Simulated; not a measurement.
## Stability test of a PtW2 cell

All numbers below come from DFT PBE, scalar-relativistic, plane waves, PAW. Settings: cutoff 420 eV, Γ-centred mesh 10×10×10 on the computed 6-atom cell, Gaussian smearing of 0.10 eV; no spin polarisation.

The cell below (6 atoms, Fd-3m (No. 227)) is relaxed within its symmetry. It is a trial structure, and others of PtW2 can lie lower.

```
CELL_PARAMETERS angstrom
0.00000 3.68849 3.68849
3.68849 0.00000 3.68849
3.68849 3.68849 0.00000
ATOMIC_POSITIONS crystal
Pt 0.50000 0.50000 0.50000
Pt 0.75000 0.75000 0.75000
W 0.12500 0.12500 0.12500
W 0.62500 0.12500 0.12500
W 0.12500 0.12500 0.62500
W 0.12500 0.62500 0.12500
```

For the test it was strained at random by about 1.5 %, the atoms were moved at random (σ = 0.10 Å), and all was relaxed without symmetry on a coarse k mesh with 0.1 eV smearing.

For metals, differences of a few meV/atom aren't resolved. Spin–orbit coupling is left out.

Question: Is the structure stable against such a distortion?

Answer: It returns to Fd-3m (No. 227), within 1 meV/atom of the start's energy. No instability shows in this cell, though one random start can't exclude a very soft mode.

Cost: 3 runs of about 2.8 core-minutes in all, on Intel Xeon 6975P-C (Granite Rapids) (shared hosts).